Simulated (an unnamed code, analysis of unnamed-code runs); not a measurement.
# Ni on the Ga site in GaP: charge-transition level, PBEsol

Aim: the charge-transition level of the Ni on the Ga site in GaP, to be set beside the measurement. Set-up: PBEsol, 64-site cell, PBEsol lattice, 420 eV, k: the single point 1/4 1/4 1/4 then 2x2x2 shifted 0.5 0.5 0.5. The model is a cell of 64 host atoms with 1 Ga taken out and 1 Ni put in. The level is the Fermi energy at which two charge states have equal formation energy, after a correction for the images of the charge. A local or semilocal functional is the cheapest first rung.

What was measured. (0/-1) level above the valence-band top: 0.62 eV, by photoconductivity photoresponse (value called somewhat questionable) (quoted in “Electronic structure of transition-atom impurities in GaP”, 1985, V. A. Singh and Alex Zunger, quoting earlier work (1982)). (-1/-2) level above the valence-band top: 1.55 eV, by photocapacitance (quoted in “Electronic structure of transition-atom impurities in GaP”, 1985, V. A. Singh and Alex Zunger, quoting earlier work (1981)). The calculation is set beside it at the end.

Program: the unnamed code. Level of theory: plane-wave PAW DFT, PBEsol; relaxation of all atoms of a defect supercell. Results are calculated unless marked as measured.

## Step 1: Set-up

The cell holds 64 atoms: 31 Ga, 32 P and 1 Ni. Cell: a = 10.877 Å, b = 10.877 Å, c = 10.877 Å, α = 90.0°, β = 90.0°, γ = 90.0°. It derives from GaP (space group F-43m). Nearest the centre at fractional (0.500, 0.500, 0.500): Ni57 at 0.00 Å, P16 at 2.35 Å, P38 at 2.35 Å, P23 at 2.35 Å, P61 at 2.35 Å, Ga58 at 3.85 Å, Ga60 at 3.85 Å, Ga59 at 3.85 Å.

The host's primitive cell comes from a first run (plane-wave PAW DFT, PBEsol; relaxation of the host's cell and atoms): vectors of 3.846, 3.846 and 3.846 Å. That is 20.11 Å³ an atom, 0.7 % under the diffraction cell's volume. The supercell is built on it.

## Step 2: Relaxation, charge 0

Every later number rests on the structure around the defect, so the atoms are relaxed at the host's lattice first.

The input, relax0/input.yaml:

```yaml
relax:
  f_tol: 0.02
  max_steps: 80
  random_displacement: { amplitude: 0.05, seed: 705 }
crystal:
  lattice:
    - [10.87693881, 0.0, 0.0]
    - [0.0, 0.0, -10.87693881]
    - [0.0, 10.87693881, 0.0]
  atoms:
    - { symbol: Ga, position: [0.0, 0.0, 0.0] }
    - { symbol: Ga, position: [0.0, 0.25, 0.25] }
    - { symbol: Ga, position: [0.25, 0.0, 0.25] }
    - { symbol: Ga, position: [0.25, 0.25, 0.0] }
    - { symbol: P, position: [0.125, 0.125, 0.125] }
    - { symbol: P, position: [0.125, 0.375, 0.375] }
    - { symbol: P, position: [0.375, 0.125, 0.375] }
    - { symbol: P, position: [0.375, 0.375, 0.125] }
    - { symbol: Ga, position: [0.0, 0.0, 0.5] }
    - { symbol: Ga, position: [0.0, 0.25, 0.75] }
    - { symbol: Ga, position: [0.25, 0.0, 0.75] }
    - { symbol: Ga, position: [0.25, 0.25, 0.5] }
    - { symbol: P, position: [0.125, 0.125, 0.625] }
    - { symbol: P, position: [0.125, 0.375, 0.875] }
    - { symbol: P, position: [0.375, 0.125, 0.875] }
    - { symbol: P, position: [0.375, 0.375, 0.625] }
    - { symbol: Ga, position: [0.0, 0.5, 0.0] }
    - { symbol: Ga, position: [0.0, 0.75, 0.25] }
    - { symbol: Ga, position: [0.25, 0.5, 0.25] }
    - { symbol: Ga, position: [0.25, 0.75, 0.0] }
    - { symbol: P, position: [0.125, 0.625, 0.125] }
    - { symbol: P, position: [0.125, 0.875, 0.375] }
    - { symbol: P, position: [0.375, 0.625, 0.375] }
    - { symbol: P, position: [0.375, 0.875, 0.125] }
    - { symbol: Ga, position: [0.0, 0.5, 0.5] }
    - { symbol: Ga, position: [0.0, 0.75, 0.75] }
    - { symbol: Ga, position: [0.25, 0.5, 0.75] }
    - { symbol: Ga, position: [0.25, 0.75, 0.5] }
    - { symbol: P, position: [0.125, 0.625, 0.625] }
    - { symbol: P, position: [0.125, 0.875, 0.875] }
    - { symbol: P, position: [0.375, 0.625, 0.875] }
    - { symbol: P, position: [0.375, 0.875, 0.625] }
    - { symbol: Ga, position: [0.5, 0.0, 0.0] }
    - { symbol: Ga, position: [0.5, 0.25, 0.25] }
    - { symbol: Ga, position: [0.75, 0.0, 0.25] }
    - { symbol: Ga, position: [0.75, 0.25, 0.0] }
    - { symbol: P, position: [0.625, 0.125, 0.125] }
    - { symbol: P, position: [0.625, 0.375, 0.375] }
    - { symbol: P, position: [0.875, 0.125, 0.375] }
    - { symbol: P, position: [0.875, 0.375, 0.125] }
    - { symbol: Ga, position: [0.5, 0.0, 0.5] }
    - { symbol: Ga, position: [0.5, 0.25, 0.75] }
    - { symbol: Ga, position: [0.75, 0.0, 0.75] }
    - { symbol: Ga, position: [0.75, 0.25, 0.5] }
    - { symbol: P, position: [0.625, 0.125, 0.625] }
    - { symbol: P, position: [0.625, 0.375, 0.875] }
    - { symbol: P, position: [0.875, 0.125, 0.875] }
    - { symbol: P, position: [0.875, 0.375, 0.625] }
    - { symbol: Ga, position: [0.5, 0.5, 0.0] }
    - { symbol: Ga, position: [0.5, 0.75, 0.25] }
    - { symbol: Ga, position: [0.75, 0.5, 0.25] }
    - { symbol: Ga, position: [0.75, 0.75, 0.0] }
    - { symbol: P, position: [0.625, 0.625, 0.125] }
    - { symbol: P, position: [0.625, 0.875, 0.375] }
    - { symbol: P, position: [0.875, 0.625, 0.375] }
    - { symbol: P, position: [0.875, 0.875, 0.125] }
    - { symbol: Ni, position: [0.5, 0.5, 0.5], spin: 3.0 }
    - { symbol: Ga, position: [0.5, 0.75, 0.75] }
    - { symbol: Ga, position: [0.75, 0.5, 0.75] }
    - { symbol: Ga, position: [0.75, 0.75, 0.5] }
    - { symbol: P, position: [0.625, 0.625, 0.625] }
    - { symbol: P, position: [0.625, 0.875, 0.875] }
    - { symbol: P, position: [0.875, 0.625, 0.875] }
    - { symbol: P, position: [0.875, 0.875, 0.625] }
  host:
    repeats: [2, 2, 2]
    atoms:
      - { symbol: Ga, position: [0.0, 0.0, 0.0] }
      - { symbol: Ga, position: [0.0, 0.5, 0.5] }
      # ... 6 more atoms of the perfect host
basis:
  ecutwfc: 420
  xc_grid: 2
hamiltonian:
  xc: pbesol
kpoints:
  mp_grid: { grid: [1, 1, 1], shift: [0.25, 0.25, 0.25] }
magnetization:
  spin_polarized: true
  initial_magnetization: 3
  spin_locking: { lock_magnetization: hard }
scf:
  occupations: { method: fermi_dirac, width: 0.01 }
  max_iter: 120
output:
  forces: true
  charged_corrections:
    epsilon: 10.63
    static_epsilon: 12.63
    defect_position: [0.5, 0.5, 0.5]
checkpoint:
  write: "../relax0.run"
  compress: false
  write_wavefunctions: true
  write_every: 100000
```

Command:

```console
$ dft run input.yaml --threads 32 --pin off --max-ram 84787MiB --backend cuda --events-out ev --progress --plain --runs-dir out --max-vram 78GiB
```

Numbers of over 12 decimals in the logs are rounded to 6 here.

The log of the run:

```text
[... repeated set-up lines and file paths are left out, and long positions are rounded to six places ...]
Warning: where an SCF of this run starts from atoms to list the orders of its open shells, Ni (site 56, from 0) starts with 2.00 μB on its 3d shell, in the place of the 3.00 μB that the deck gives it: its open shells can hold no more by Hund's first rule. [...]
Engine: dft, aarch64-unknown-linux-gnu
Pseudopotentials: kind: paw
Pseudopotential: Ga, paw, valence charge 13, recommended cutoff 420 eV (normal), Ga.paw
Pseudopotential: P, paw, valence charge 5, recommended cutoff 420 eV (normal), P.paw
Pseudopotential: Ni, paw, valence charge 18, recommended cutoff 420 eV (normal), Ni.paw
Functional definition: PBEsol
  exchange = pbesol_x
  correlation = pbesol_c
device memory: the entry about to start is reckoned to put 7.9 GiB on a device that reports 182.5 GiB free (of which the cap on the GPU budget leaves the run 78.0 GiB)
GPU FFT provider: cuFFT
GPU libraries: cuBLAS 13.8.1, cuFFT 12.4.0, cuSOLVER 12.3.2
GPU matrix products: emulated (plane waves: as basis.precision tells), large ones in fixed point in workspaces of 1.00 GiB
Crystal: 64 atoms, lattice volume = 1286.827 Å³
Basis set: ecut = 420 eV, 25269 PW (Γ), exchange–correlation on 150×150×150 points (8 copies of the dense FFT grid, shifted against one another)
Bands: 356, of which v1, the nominal top of the filled ones, is band 291 counted from 1 (290 counted from 0)
Symmetry: 1 space group operations
k-points: 1
Non-local potential: Ga, projectors of the file, l = 0: 2, l = 1: 2, l = 2: 3, l = 3: 1
Non-local potential: P, projectors of the file, l = 0: 2, l = 1: 2, l = 2: 2
Non-local potential: Ni, projectors of the file, l = 0: 3, l = 1: 2, l = 2: 3, l = 3: 1
PAW form: soft (Blöchl's): semilocal exchange-correlation on the pseudo side does not see the compensation charge
PAW frozen core: Ga, regenerated for the run's functional, and the local potential with it (the file was generated under x = pbe(κ = 0.804, μ = 0.219515), c = pbe(β = 0.066725))
PAW frozen core: P, regenerated for the run's functional, and the local potential with it (the file was generated under x = pbe(κ = 0.804, μ = 0.219515), c = pbe(β = 0.066725))
PAW frozen core: Ni, regenerated for the run's functional, and the local potential with it (the file was generated under x = pbe(κ = 0.804, μ = 0.219515), c = pbe(β = 0.066725))
PAW one-centre angular grid: Ga, 590 points (default); XC on 64 Gauss nodes
PAW one-centre angular grid: P, 110 points (default); XC on 64 Gauss nodes
PAW one-centre angular grid: Ni, 590 points (default); XC on 64 Gauss nodes
Initial density: superposition of atomic densities (chi_scale 0.1, normalization cell)
Starting moments: Σ|m| = 3 μB on 1 of 64 sites
Initial wavefunctions: pseudopotential atomic-orbital guess
GPU buffer pool allocated for 421875 grid points (all kernels)
GPU transforms: local potential and band sums: pruned to the plane-wave sphere, on 75×75×75
Functional: x = pbesol(κ = 0.804, μ = 0.123457), c = pbesol(β = 0.046)
SCF iter   1: F=—  HF=-145555.858596 eV  |Δ(HF+E_count)|=         —  Δρ=2.27e-2 (↑2.27e-2 ↓2.27e-2)  dr2=2.80e1  dr2_m=2.11e-1  M=3.000 μB ∫|m|=3.011 μB  Hψ=2905
preconditioner: auto → Resta (q_TF=auto, 2.390 Å⁻¹)  ε∞=4.6  [insulator: Δε(μ)=0.503 eV  Ē_g=13.124 eV  σ=0.010 eV  W_gap=1.00  n_scr=304 (ndim 8)  ℏωp=24.8 eV  f_vac=0.000  D(μ)=0.00/eV (n_scr^D=0)  ε∞_Penn≈4.6]
spin=Collinear: Resta preconditioning applied to the charge; magnetization (m = ρ↑ − ρ↓) channel mixes plain (no charge-response kernel on spin).
SCF iter   2: F=—  HF=-145550.802762 eV  |Δ(HF+E_count)|=    5.06e0  Δρ=1.75e-2 (↑1.62e-2 ↓1.75e-2)  dr2=1.30e1  dr2_m=2.79e-1  M=3.000 μB ∫|m|=3.012 μB  Hψ=831
SCF iter   3: F=—  HF=-145549.819672 eV  |Δ(HF+E_count)|=   9.83e-1  Δρ=1.30e-2 (↑1.30e-2 ↓1.24e-2)  dr2=5.52e0  dr2_m=9.76e-3  M=3.000 μB ∫|m|=3.042 μB  Hψ=1321
SCF iter   4: F=—  HF=-145548.581087 eV  |Δ(HF+E_count)|=    1.24e0  Δρ=8.76e-3 (↑2.67e-3 ↓8.76e-3)  dr2=1.43e0  dr2_m=1.46e-1  M=3.000 μB ∫|m|=3.036 μB  Hψ=1417
SCF iter   5: F=—  HF=-145548.561949 eV  |Δ(HF+E_count)|=   1.91e-2  Δρ=3.24e-3 (↑1.29e-3 ↓3.24e-3)  dr2=1.76e-1  dr2_m=3.98e-2  M=3.000 μB ∫|m|=3.048 μB  Hψ=1304
SCF iter   6: F=—  HF=-145548.582082 eV  |Δ(HF+E_count)|=         —  Δρ=1.09e-3 (↑5.12e-4 ↓1.09e-3)  dr2=1.39e-2  dr2_m=5.96e-3  M=3.000 μB ∫|m|=3.055 μB  Hψ=942
SCF iter   7: F=—  HF=-145548.583680 eV  |Δ(HF+E_count)|=   1.60e-3  Δρ=2.97e-4 (↑2.97e-4 ↓2.31e-4)  dr2=2.57e-3  dr2_m=6.60e-5  M=3.000 μB ∫|m|=3.059 μB  Hψ=1203
SCF iter   8: F=—  HF=-145548.586016 eV  |Δ(HF+E_count)|=   2.34e-3  Δρ=3.37e-4 (↑2.41e-4 ↓3.37e-4)  dr2=3.25e-3  dr2_m=3.48e-5  M=3.000 μB ∫|m|=3.059 μB  Hψ=1296
SCF iter   9: F=—  HF=-145548.586189 eV  |Δ(HF+E_count)|=   1.73e-4  Δρ=9.84e-5 (↑2.21e-5 ↓9.84e-5)  dr2=1.60e-4  dr2_m=2.57e-5  M=3.000 μB ∫|m|=3.059 μB  Hψ=1302
SCF iter  10: F=—  HF=-145548.586219 eV  |Δ(HF+E_count)|=   2.97e-5  Δρ=6.73e-5 (↑1.71e-5 ↓6.73e-5)  dr2=8.21e-5  dr2_m=8.33e-6  M=3.000 μB ∫|m|=3.059 μB  Hψ=1285
SCF iter  11: F=—  HF=-145548.586220 eV  |Δ(HF+E_count)|=   1.31e-6  Δρ=1.03e-5 (↑6.70e-6 ↓1.03e-5)  dr2=2.89e-6  dr2_m=5.26e-8  M=3.000 μB ∫|m|=3.059 μB  Hψ=1290
SCF iter  12: F=—  HF=-145548.586220 eV  |Δ(HF+E_count)|=   2.02e-8  Δρ=2.05e-5 (↑1.71e-6 ↓2.05e-5)  dr2=6.62e-6  dr2_m=1.08e-6  M=3.000 μB ∫|m|=3.059 μB  Hψ=2162
SCF iter  13: F=-145548.586218 eV  HF=-145548.586220 eV  |Δ(HF+E_count)|=   2.02e-7  Δρ=9.82e-6 (↑8.98e-7 ↓9.82e-6)  dr2=1.50e-6  dr2_m=2.44e-7  M=3.000 μB ∫|m|=3.059 μB  Hψ=1306
SCF 1 converged in 13 iterations: F = -145548.586218 eV  dr2 = 1.50e-6
  greatest PAW one-centre occupation: 1.001 electrons in one spin orbital (limit 2), on the Ni atom at site 56 (counted from 0), in its partial waves of l = 1
relax step   1: F+E_penalty+E_count = -145548.58621844 eV  Δ(F+E_penalty+E_count) = +0.000e0 eV  max|allowed force component| = 1.147e0 eV/Å  Δτ_max = 0.0000 Å  (13 SCF iters, dr2 threshold 1.00e-5 eV, accepted)
[... the SCF cycles and remarks between the steps are left out from here to the last step ...]
relax step   2: F+E_penalty+E_count = -145549.61860691 eV  Δ(F+E_penalty+E_count) = -1.032e0 eV  max|allowed force component| = 5.188e-1 eV/Å  Δτ_max = 0.1168 Å  (9 SCF iters, dr2 threshold 8.22e-5 eV, accepted)
relax step   3: F+E_penalty+E_count = -145549.74980935 eV  Δ(F+E_penalty+E_count) = -1.312e-1 eV  max|allowed force component| = 2.025e-1 eV/Å  Δτ_max = 0.1615 Å  (10 SCF iters, dr2 threshold 1.68e-5 eV, accepted)
relax step   4: F+E_penalty+E_count = -145549.78277459 eV  Δ(F+E_penalty+E_count) = -3.297e-2 eV  max|allowed force component| = 3.807e-2 eV/Å  Δτ_max = 0.0834 Å  (9 SCF iters, dr2 threshold 6.25e-6 eV, accepted)
SCF iter   1: F=—  HF=-145549.777666 eV  |Δ(HF+E_count)|=         —  Δρ=1.06e-3 (↑9.29e-4 ↓1.06e-3)  dr2=1.14e-3  dr2_m=1.09e-2  M=3.000 μB ∫|m|=3.053 μB  Hψ=2068
SCF iter   2: F=—  HF=-145549.783264 eV  |Δ(HF+E_count)|=   5.60e-3  Δρ=3.76e-4 (↑3.29e-4 ↓3.76e-4)  dr2=2.13e-4  dr2_m=1.34e-3  M=3.000 μB ∫|m|=3.053 μB  Hψ=1431
SCF iter   3: F=—  HF=-145549.784090 eV  |Δ(HF+E_count)|=   8.27e-4  Δρ=1.13e-4 (↑1.13e-4 ↓9.64e-5)  dr2=3.29e-4  dr2_m=2.37e-6  M=3.000 μB ∫|m|=3.053 μB  Hψ=1404
SCF iter   4: F=—  HF=-145549.783996 eV  |Δ(HF+E_count)|=   9.42e-5  Δρ=2.14e-5 (↑1.32e-5 ↓2.14e-5)  dr2=8.26e-6  dr2_m=1.51e-6  M=3.000 μB ∫|m|=3.053 μB  Hψ=1354
SCF iter   5: F=—  HF=-145549.783999 eV  |Δ(HF+E_count)|=   3.08e-6  Δρ=9.92e-6 (↑3.68e-6 ↓9.92e-6)  dr2=1.56e-6  dr2_m=3.22e-7  M=3.000 μB ∫|m|=3.053 μB  Hψ=1392
SCF iter   6: F=—  HF=-145549.784000 eV  |Δ(HF+E_count)|=   7.98e-7  Δρ=4.37e-6 (↑1.01e-6 ↓4.37e-6)  dr2=2.55e-7  dr2_m=6.53e-8  M=3.000 μB ∫|m|=3.053 μB  Hψ=1295
SCF iter   7: F=—  HF=-145549.784000 eV  |Δ(HF+E_count)|=   1.01e-7  Δρ=1.45e-6 (↑1.21e-6 ↓1.45e-6)  dr2=4.55e-8  dr2_m=7.48e-9  M=3.000 μB ∫|m|=3.053 μB  Hψ=1416
SCF iter   8: F=—  HF=-145549.784000 eV  |Δ(HF+E_count)|=   3.29e-8  Δρ=4.33e-7 (↑4.33e-7 ↓3.17e-7)  dr2=5.52e-9  dr2_m=1.95e-10  M=3.000 μB ∫|m|=3.053 μB  Hψ=1294
SCF iter   9: F=-145549.784000 eV  HF=-145549.784000 eV  |Δ(HF+E_count)|=   1.63e-9  Δρ=4.04e-7 (↑6.14e-8 ↓4.04e-7)  dr2=2.67e-9  dr2_m=4.70e-10  M=3.000 μB ∫|m|=3.053 μB  Hψ=2130
SCF 5 converged in 9 iterations: F = -145549.784000 eV  dr2 = 2.67e-9
relax step   5: F+E_penalty+E_count = -145549.78399987 eV  Δ(F+E_penalty+E_count) = -1.225e-3 eV  max|allowed force component| = 8.429e-3 eV/Å  Δτ_max = 0.0137 Å  (9 SCF iters, accepted)
NSCF: frozen V_eff on 1 k-points
the band table was solved once a step of the walk had ended and its energy, with any forces and stress, was formed, with the checks that follow a solve (3115 applications of the Hamiltonian). They found nothing against the state; [...]
SCF converged after 9 iterations
Stability checked in part: among states of this total moment the steps that led to this state did not find it unstable. No probe was made; neither looks for a lower state of another moment (fixed_total_moment; see scf.lower_state_search)
Magnetization: 3.0000 μB (292.0000 up, 289.0000 down)
Absolute magnetization: 3.0560 μB (∫|ρ↑−ρ↓|, with the PAW one-centre terms)
Spin contamination: 0.0074 ħ² per cell (⟨S²⟩ above its minimum at these occupations)
Per-site moments (μB) at R_I (Å): [(0.00195048, 0.970582), (0.00153142, 0.971042), (0.00153305, 0.970980), [... 6 left out ...]
Free energy (F): -145549.784000 eV
Harris-Foulkes:  -145549.784000 eV  (|F-HF|=2.04e-9)
Internal energy: -145549.784000 eV  (E = F + TS)
E sigma→0 (E₀):  -145549.784000 eV
Fermi energy:    7.080242 (↑ 7.954065, ↓ 6.887079) eV
--- Per-component energies (eV) ---
  E_band       = -2316.624884
  E_kinetic    = 6119.724375
  E_local      = -73586.344633  (includes V_loc(G=0)·N_el)
  E_nonlocal   = 14929.749264
  E_hartree    = 33794.316860
  E_xc         = -4164.179447
  E_vxc        = -3857.821217  (∫ρ·V_xc dr)
  E_paw        = -79758.961285  (= ΣΔE_a)
  E_vpaw       = -13510.559133  (= ΣTr[D̂ρ^β])
  E_aug_tail   = -0.002660  (compensation charges beyond the density's cutoff)
  E_ewald      = -42912.511150
  E_core_change = 28.424676  (= ΣΔE_core)
  E_smearing   = -0.000000  (= −TS)
  E_closure    = -0.000000  (closes the sum)
  Σ components = -145549.784000   (vs F -145549.784000, Δ=0.00e0)
--- Forces (eV/Å), atoms counted from 1 ---
  atom   1  Ga     0.00043226    -0.00139512     0.00163223
  atom   2  Ga    -0.00325334    -0.00109687     0.00303035
  [... 4 atoms left out ...]
  [... 58 more lines of this table ...]
  max |Σ_I F_I| component: 1.71e-6 eV/Å
--- Band table (eV) ---
  k-point 0 ↑: bands = ["-96.7986", "-57.4314", "-57.2672", "-57.2669", "-7.6271", "-7.6260", "-7.6259", "-7.6162", "-7.6134", "-7.6134", [... rest cut ...]
  k-point 0 ↓: bands = ["-95.6295", "-56.2340", "-56.1554", "-56.1552", "-7.6247", "-7.6231", "-7.6230", "-7.6110", "-7.6093", "-7.6093", [... rest cut ...]
--- Relaxed structure (5 steps of the walk, 5 accepted, 0 SCFs on fresh bases) ---
  F+E_penalty+E_count = -145549.78399987 eV   max|allowed force component| = 8.429e-3 eV/Å
  atoms:
    - { symbol: Ga, position: [-0.000200, 0.000311, 0.000359] }
    - { symbol: Ga, position: [0.000571, 0.250893, 0.250850] }
    [... 4 atoms left out ...]
  [... 58 more lines of this table ...]
```

It took 11 s on 1 × NVIDIA GB200 with 32 threads of Arm Neoverse V2, shared host; peak memory 2 GiB; 30 s of CPU time.

The steps of the relaxation:

```csv
step,energy less that of the first step (eV),largest force component (eV/Å)
1,0.0000,1.1466
2,-1.0324,0.5188
3,-1.1636,0.2025
4,-1.1966,0.0381
5,-1.1978,0.0084
```

The atoms that moved most (Å, from the sites as typed, ahead of the random displacement, the mean shift of all atoms taken out):

```csv
atom,dx,dy,dz,length
P61,-0.103,-0.103,0.103,0.178
P38,-0.054,0.073,-0.073,0.116
P23,0.073,0.073,0.054,0.116
P16,0.073,-0.054,-0.073,0.116
Ga58,0.008,-0.037,0.038,0.054
Ga60,-0.038,0.008,0.037,0.053
Ga59,-0.037,-0.037,-0.008,0.053
Ga19,0.029,0.029,-0.021,0.046
```

Neighbours of Ni57 at the end:

```csv
atom,distance (Å)
P61,2.219
P38,2.226
P16,2.226
P23,2.227
Ga12,3.771
Ga19,3.771
Ga34,3.771
Ga44,3.819
Ga42,3.819
Ga27,3.820
Ga50,3.820
Ga28,3.820
Ga51,3.820
Ga58,3.827
Ga60,3.827
Ga59,3.827
```

Numbers from this step:

```
free energy                           : -145549.7840 eV
total moment                          : 3 μB
integral of the absolute spin density : 3.056 μB
spin contamination                    : 0.007394
```

The relaxation ends 19 meV an atom lower than the displaced start, with a largest force component of 0.0084 eV/Å.

(Continued in part 2 of 2.)

[Logs are printed without paths, hosts, clocks, repeated set-up lines and the standing remarks that a program may print on its own settings, such as how far it seeks lower states.]

[Hosts, paths, dates, database ids (printed as entryN), source tags and the programs' standing remarks are cut or masked in the printed files.]

[For some hosts the program warned that the k-mesh of the response run may be too coarse for force constants and the static dielectric constant; such warnings are not shown here.]
